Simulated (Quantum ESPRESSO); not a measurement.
# ZnS, zinc blende or diamond type, strained in the (001) plane: a series in biaxial strain in the plane, part 3 of 5

Aim: how the results for ZnS, zinc blende or diamond type, strained in the (001) plane change with biaxial strain in the plane.

Quantum ESPRESSO 7.5; plane-wave DFT, PBE, GBRV ultrasoft pseudopotentials.

So far. Step 2 (Variable-cell relaxation of the reference):  The last row is no step: it is a fresh SCF in the final cell with a new plane-wave basis, +1 meV from the row before. Step 3 (Variable-cell relaxation, -4 %):  The last row is no step: it is a fresh SCF in the final cell with a new plane-wave basis, -8 meV from the row before.

## 5. Complex band structure, -4 %

Level of this step: complex band structure by pwcond; plane-wave DFT, PBE, GBRV ultrasoft pseudopotentials (Quantum ESPRESSO).

pwcond with ikind = 0 solves for the decaying states at each energy.

m0.cbs.in

```
&inputcond
  outdir = './out'
  prefixl = 'm0.scf'
  band_file = 'm0.cbs'
  ikind = 0
  ewind = 4.0
  epsproj = 1e-05
  nz1 = 7
  energy0 = 4.5
  denergy = -0.1
/
3
  0.00000000 0.00000000 1.00000000
  0.50000000 0.00000000 1.00000000
  0.50000000 0.50000000 1.00000000
56
```

Command:

```
OMP_NUM_THREADS=1 mpirun -n 4 pwcond.x -in m0.cbs.in > m0.cbs.out
```

What it wrote:

```text
[banner, memory and clock lines left out]
Program PWCOND v.7.5 starts

          URL

     ./out/m0.scf.save/

     IMPORTANT: XC functional enforced from input :
     Exchange-correlation= PBE
                           (   1   4   3   4   0   0   0)
     Any further DFT definition will be discarded
     Please, verify this is what you really want

     Reading collected, re-writing distributed wavefunctions

===== INPUT FILE containing the left lead =====

     GEOMETRY:

     lattice parameter (alat)  =       6.9771  a.u.
     the volume                =     522.6193 (a.u.)^3
     the cross section         =      48.6805 (a.u.)^2
     l of the unit cell        =       1.5387 (alat)
     number of atoms/cell      =            4
     number of atomic types    =            2

     crystal axes: (cart. coord. in units of alat)
               a(1) = (  1.0000  0.0000  0.0000 )
               a(2) = (  0.0000  1.0000  0.0000 )
               a(3) = (  0.0000  0.0000  1.5387 )

   Cartesian axes

     site n.     atom                  positions (alat units)
          1        Zn     tau(  1)=(  0.0000  0.0000  1.5387  )
          2        S      tau(  2)=(  0.5000  0.0000  0.3847  )
          3        Zn     tau(  3)=(  0.5000  0.5000  0.7693  )
          4        S      tau(  4)=(  0.0000  0.5000  1.1540  )

     nr1s                      =           30
     nr2s                      =           30
     nr3s                      =           45
     nr1sx                     =           30
     nr2sx                     =           30
     nr3sx                     =           45
     nr1                       =           32
     nr2                       =           32
     nr3                       =           50
     nr1x                      =           32
     nr2x                      =           32
     nr3x                      =           50

 _______________________________
  Radii of nonlocal spheres:

     type       ibeta     ang. mom.          radius (alat units)
       Zn         1         0                    0.2608
       Zn         2         0                    0.2608
       Zn         3         1                    0.2608
       Zn         4         1                    0.2608
       Zn         5         2                    0.2608
       Zn         6         2                    0.2608
       S          1         0                    0.2161
       S          2         0                    0.2161
       S          3         1                    0.2161
       S          4         1                    0.2161
       S          5         2                    0.2161
       S          6         2                    0.2161
----- General information -----

----- Complex band structure calculation -----

     nrx                       =           30
     nry                       =           30
     nz1                       =            7

     energy0               =         4.5E+00
     denergy               =        -1.0E-01
     nenergy               =         56
     ecut2d                =         4.0E+01
     ewind                 =         4.0E+00
     epsproj               =         1.0E-05

     number of k_|| points=    3
                       cryst. coord.
        k(    1) = (   0.0000000   0.0000000), wk =   0.3333333
        k(    2) = (   0.5000000   0.0000000), wk =   0.3333333
        k(    3) = (   0.5000000   0.5000000), wk =   0.3333333
----- Information about left lead -----

     nocros                   =           18
     noins                    =           54
     norb                     =           90
     norbf                    =           90
     nrz                      =           45

      iorb      type   ibeta   ang. mom.   m       position (alat)
        1        1       1        0        1   taunew(   1)=(  0.0000  0.0000  0.0000)
        2        1       2        0        1   taunew(   2)=(  0.0000  0.0000  0.0000)
        3        1       3        1        1   taunew(   3)=(  0.0000  0.0000  0.0000)
        4        1       3        1        2   taunew(   4)=(  0.0000  0.0000  0.0000)
        5        1       3        1        3   taunew(   5)=(  0.0000  0.0000  0.0000)
        6        1       4        1        1   taunew(   6)=(  0.0000  0.0000  0.0000)
        7        1       4        1        2   taunew(   7)=(  0.0000  0.0000  0.0000)
        8        1       4        1        3   taunew(   8)=(  0.0000  0.0000  0.0000)
        9        1       5        2        1   taunew(   9)=(  0.0000  0.0000  0.0000)
       10        1       5        2        2   taunew(  10)=(  0.0000  0.0000  0.0000)
       11        1       5        2        3   taunew(  11)=(  0.0000  0.0000  0.0000)
       12        1       5        2        4   taunew(  12)=(  0.0000  0.0000  0.0000)
       13        1       5        2        5   taunew(  13)=(  0.0000  0.0000  0.0000)
       14        1       6        2        1   taunew(  14)=(  0.0000  0.0000  0.0000)
       15        1       6        2        2   taunew(  15)=(  0.0000  0.0000  0.0000)
       16        1       6        2        3   taunew(  16)=(  0.0000  0.0000  0.0000)
       17        1       6        2        4   taunew(  17)=(  0.0000  0.0000  0.0000)
       18        1       6        2        5   taunew(  18)=(  0.0000  0.0000  0.0000)
       19        2       1        0        1   taunew(  19)=(  0.5000  0.0000  0.3847)
       20        2       2        0        1   taunew(  20)=(  0.5000  0.0000  0.3847)
       21        2       3        1        1   taunew(  21)=(  0.5000  0.0000  0.3847)
       22        2       3        1        2   taunew(  22)=(  0.5000  0.0000  0.3847)
       23        2       3        1        3   taunew(  23)=(  0.5000  0.0000  0.3847)
       24        2       4        1        1   taunew(  24)=(  0.5000  0.0000  0.3847)
       25        2       4        1        2   taunew(  25)=(  0.5000  0.0000  0.3847)
       26        2       4        1        3   taunew(  26)=(  0.5000  0.0000  0.3847)
       27        2       5        2        1   taunew(  27)=(  0.5000  0.0000  0.3847)
       28        2       5        2        2   taunew(  28)=(  0.5000  0.0000  0.3847)
       29        2       5        2        3   taunew(  29)=(  0.5000  0.0000  0.3847)
       30        2       5        2        4   taunew(  30)=(  0.5000  0.0000  0.3847)
       31        2       5        2        5   taunew(  31)=(  0.5000  0.0000  0.3847)
       32        2       6        2        1   taunew(  32)=(  0.5000  0.0000  0.3847)
       33        2       6        2        2   taunew(  33)=(  0.5000  0.0000  0.3847)
       34        2       6        2        3   taunew(  34)=(  0.5000  0.0000  0.3847)
       35        2       6        2        4   taunew(  35)=(  0.5000  0.0000  0.3847)
       36        2       6        2        5   taunew(  36)=(  0.5000  0.0000  0.3847)
       37        1       1        0        1   taunew(  37)=(  0.5000  0.5000  0.7693)
       38        1       2        0        1   taunew(  38)=(  0.5000  0.5000  0.7693)
       39        1       3        1        1   taunew(  39)=(  0.5000  0.5000  0.7693)
       40        1       3        1        2   taunew(  40)=(  0.5000  0.5000  0.7693)
       41        1       3        1        3   taunew(  41)=(  0.5000  0.5000  0.7693)
       42        1       4        1        1   taunew(  42)=(  0.5000  0.5000  0.7693)
       43        1       4        1        2   taunew(  43)=(  0.5000  0.5000  0.7693)
       44        1       4        1        3   taunew(  44)=(  0.5000  0.5000  0.7693)
       45        1       5        2        1   taunew(  45)=(  0.5000  0.5000  0.7693)
       46        1       5        2        2   taunew(  46)=(  0.5000  0.5000  0.7693)
       47        1       5        2        3   taunew(  47)=(  0.5000  0.5000  0.7693)
       48        1       5        2        4   taunew(  48)=(  0.5000  0.5000  0.7693)
       49        1       5        2        5   taunew(  49)=(  0.5000  0.5000  0.7693)
       50        1       6        2        1   taunew(  50)=(  0.5000  0.5000  0.7693)
       51        1       6        2        2   taunew(  51)=(  0.5000  0.5000  0.7693)
       52        1       6        2        3   taunew(  52)=(  0.5000  0.5000  0.7693)
       53        1       6        2        4   taunew(  53)=(  0.5000  0.5000  0.7693)
       54        1       6        2        5   taunew(  54)=(  0.5000  0.5000  0.7693)
       55        2       1        0        1   taunew(  55)=(  0.0000  0.5000  1.1540)
       56        2       2        0        1   taunew(  56)=(  0.0000  0.5000  1.1540)
       57        2       3        1        1   taunew(  57)=(  0.0000  0.5000  1.1540)
       58        2       3        1        2   taunew(  58)=(  0.0000  0.5000  1.1540)
       59        2       3        1        3   taunew(  59)=(  0.0000  0.5000  1.1540)
       60        2       4        1        1   taunew(  60)=(  0.0000  0.5000  1.1540)
       61        2       4        1        2   taunew(  61)=(  0.0000  0.5000  1.1540)
       62        2       4        1        3   taunew(  62)=(  0.0000  0.5000  1.1540)
       63        2       5        2        1   taunew(  63)=(  0.0000  0.5000  1.1540)
       64        2       5        2        2   taunew(  64)=(  0.0000  0.5000  1.1540)
       65        2       5        2        3   taunew(  65)=(  0.0000  0.5000  1.1540)
       66        2       5        2        4   taunew(  66)=(  0.0000  0.5000  1.1540)
       67        2       5        2        5   taunew(  67)=(  0.0000  0.5000  1.1540)
       68        2       6        2        1   taunew(  68)=(  0.0000  0.5000  1.1540)
       69        2       6        2        2   taunew(  69)=(  0.0000  0.5000  1.1540)
       70        2       6        2        3   taunew(  70)=(  0.0000  0.5000  1.1540)
       71        2       6        2        4   taunew(  71)=(  0.0000  0.5000  1.1540)
       72        2       6        2        5   taunew(  72)=(  0.0000  0.5000  1.1540)
       73        1       1        0        1   taunew(  73)=(  0.0000  0.0000  1.5387)
       74        1       2        0        1   taunew(  74)=(  0.0000  0.0000  1.5387)
       75        1       3        1        1   taunew(  75)=(  0.0000  0.0000  1.5387)
       76        1       3        1        2   taunew(  76)=(  0.0000  0.0000  1.5387)
       77        1       3        1        3   taunew(  77)=(  0.0000  0.0000  1.5387)
       78        1       4        1        1   taunew(  78)=(  0.0000  0.0000  1.5387)
       79        1       4        1        2   taunew(  79)=(  0.0000  0.0000  1.5387)
       80        1       4        1        3   taunew(  80)=(  0.0000  0.0000  1.5387)
       81        1       5        2        1   taunew(  81)=(  0.0000  0.0000  1.5387)
       82        1       5        2        2   taunew(  82)=(  0.0000  0.0000  1.5387)
       83        1       5        2        3   taunew(  83)=(  0.0000  0.0000  1.5387)
       84        1       5        2        4   taunew(  84)=(  0.0000  0.0000  1.5387)
       85        1       5        2        5   taunew(  85)=(  0.0000  0.0000  1.5387)
       86        1       6        2        1   taunew(  86)=(  0.0000  0.0000  1.5387)
       87        1       6        2        2   taunew(  87)=(  0.0000  0.0000  1.5387)
       88        1       6        2        3   taunew(  88)=(  0.0000  0.0000  1.5387)
       89        1       6        2        4   taunew(  89)=(  0.0000  0.0000  1.5387)
       90        1       6        2        5   taunew(  90)=(  0.0000  0.0000  1.5387)
 ngper, shell number =          149          24
 ngper, n2d =          149         129
---  E-Ef =    4.5000000  k =    0.0000000   0.0000000
---  ie =          1  ik =          1
 Nchannels of the left tip =            1
 Right moving states:
   k1(2pi/a)   k2(2pi/a)   E-Ef (eV)
   0.0234191   0.0000000   4.5000000
 Left moving states:
   k1(2pi/a)   k2(2pi/a)   E-Ef (eV)
  -0.0234191   0.0000000   4.5000000

---  E-Ef =    4.4000000  k =    0.0000000   0.0000000
---  ie =          2  ik =          1
 Nchannels of the left tip =            0
 Right moving states:
   k1(2pi/a)   k2(2pi/a)   E-Ef (eV)
 Left moving states:
   k1(2pi/a)   k2(2pi/a)   E-Ef (eV)
[... further energies and points left out ...]
---  E-Ef =   -0.9000000  k =    0.5000000   0.5000000
---  ie =         55  ik =          3
 Nchannels of the left tip =            0
 Right moving states:
   k1(2pi/a)   k2(2pi/a)   E-Ef (eV)
 Left moving states:
   k1(2pi/a)   k2(2pi/a)   E-Ef (eV)

---  E-Ef =   -1.0000000  k =    0.5000000   0.5000000
---  ie =         56  ik =          3
 Nchannels of the left tip =            0
 Right moving states:
   k1(2pi/a)   k2(2pi/a)   E-Ef (eV)
 Left moving states:
   k1(2pi/a)   k2(2pi/a)   E-Ef (eV)

Note: The following floating-point exceptions are signalling: IEEE_UNDERFLOW_FLAG
Note: The following floating-point exceptions are signalling: IEEE_UNDERFLOW_FLAG
Note: The following floating-point exceptions are signalling: IEEE_UNDERFLOW_FLAG
Note: The following floating-point exceptions are signalling: IEEE_UNDERFLOW_FLAG
```

The job ended after 2.8 min (4 MPI ranks of Arm Neoverse V1, shared host; peak memory 0.29 GiB; 11 min of CPU time).

K across = (0, 0) in the cell's reciprocal vectors; values within 0.0025 1/Å of each other count once, columns are sorted by size at each energy, a dash where no further value was kept. Im kz of the slowest decaying states against energy, zero at the highest filled level of the SCF mesh:

```csv
energy (eV),decay 1 (Å⁻¹),decay 2 (Å⁻¹),decay 3 (Å⁻¹)
-1.00,1.25,1.64,1.69
-0.90,1.25,1.64,1.67
-0.70,1.22,1.63,1.66
-0.60,1.21,1.62,1.66
-0.40,1.19,1.62,1.66
-0.30,0.051,1.17,1.61
-0.10,0.104,1.14,1.60
0.00,0.006,0.12,1.12
0.20,0.142,0.182,1.09
0.30,0.149,0.219,1.07
0.50,0.16,0.275,1.04
0.60,0.163,0.297,1.01
0.80,0.166,0.332,0.937
0.90,0.166,0.347,0.911
1.10,0.162,0.373,0.863
1.20,0.158,0.384,0.84
1.40,0.146,0.402,0.797
1.50,0.138,0.41,0.775
1.70,0.115,0.423,0.733
1.80,0.099,0.429,0.711
2.00,0.043,0.438,0.668
2.10,0.442,0.646,0.856
2.30,0.447,0.6,0.821
2.40,0.45,0.576,0.803
2.60,0.452,0.525,0.765
2.70,0.453,0.498,0.746
2.90,0.439,0.453,0.705
3.00,0.406,0.452,0.684
3.20,0.331,0.45,0.64
3.30,0.286,0.448,0.616
3.50,0.159,0.443,0.567
3.60,0.44,0.54,1.40
3.80,0.432,0.482,1.39
3.90,0.428,0.449,1.38
4.10,0.374,0.417,1.37
4.20,0.328,0.412,1.36
4.40,0.043,0.195,0.399
4.50,0.07,0.391,1.34
```

K across = (1/2, 0) in the cell's reciprocal vectors; values within 0.0025 1/Å of each other count once, columns are sorted by size at each energy, a dash where no further value was kept. Table of Im kz of the slowest decaying states by energy, zero at the highest filled level of the SCF mesh:

```csv
energy (eV),decay 1 (Å⁻¹),decay 2 (Å⁻¹),decay 3 (Å⁻¹)
-1.00,0.135,0.696,-
-0.70,0.192,0.424,1.73
-0.50,0.217,0.663,1.73
-0.20,0.244,0.769,1.51
0.00,0.257,0.805,1.44
0.30,0.271,0.836,1.37
0.60,0.278,0.852,1.31
0.80,0.28,0.858,1.27
1.10,0.278,0.861,1.22
1.40,0.272,0.859,1.17
1.60,0.265,0.855,1.14
1.90,0.249,0.847,1.09
2.10,0.234,0.84,1.06
2.40,0.205,0.828,1.01
2.70,0.162,0.812,0.97
2.90,0.12,0.801,0.939
3.20,0.782,0.893,1.91
3.50,0.761,0.846,1.88
3.70,0.746,0.813,1.87
4.00,0.721,0.763,1.85
4.20,0.703,0.728,1.83
4.50,0.672,1.81,1.95
```

K across = (1/2, 1/2) in the cell's reciprocal vectors; values within 0.0025 1/Å of each other count once, columns are sorted by size at each energy, a dash where no further value was kept. Table of Im kz of the slowest decaying states by energy, zero at the highest filled level of the SCF mesh:

```csv
energy (eV),decay 1 (Å⁻¹),decay 2 (Å⁻¹),decay 3 (Å⁻¹)
-1.00,0.401,0.447,1.8
-0.80,0.409,0.454,1.80
-0.60,0.414,0.458,1.79
-0.40,0.416,0.46,1.79
-0.20,0.416,0.461,1.79
-0.10,0.415,0.46,1.78
0.00,0.414,0.46,1.78
0.10,0.413,0.458,1.78
0.30,0.408,0.455,1.78
0.50,0.402,0.45,1.77
0.70,0.394,0.444,1.77
0.90,0.384,0.437,1.76
1.10,0.372,0.428,1.76
1.30,0.359,0.417,1.75
1.50,0.344,0.405,1.75
1.70,0.327,0.392,1.74
1.80,0.317,0.385,1.74
2.00,0.296,0.369,1.73
2.20,0.272,0.351,1.72
2.40,0.243,0.331,1.72
2.60,0.209,0.309,1.71
2.80,0.166,0.283,1.70
3.00,0.103,0.253,1.69
3.20,0.216,1.69,1.89
3.40,0.17,1.68,1.88
3.60,0.102,1.67,1.86
3.70,0.027,1.67,1.86
3.90,1.66,1.84,2.07
4.10,1.65,1.83,2.06
4.30,1.64,1.82,2.06
4.50,1.63,1.81,2.06
```

[end of part 3 of 5]

[Logs are printed without paths, hosts, clocks, repeated set-up lines and the standing remarks that a program may print on its own settings, such as how far it seeks lower states.]

[Hosts, paths, dates, database ids (printed as entryN), source tags and the programs' standing remarks are cut or masked in the printed files.]

[Maps of the electrostatic potential energy from the unnamed code leave out the sawtooth potential of an applied field or a dipole correction, so their vacuum need not be flat; planar profiles and work functions include it.]
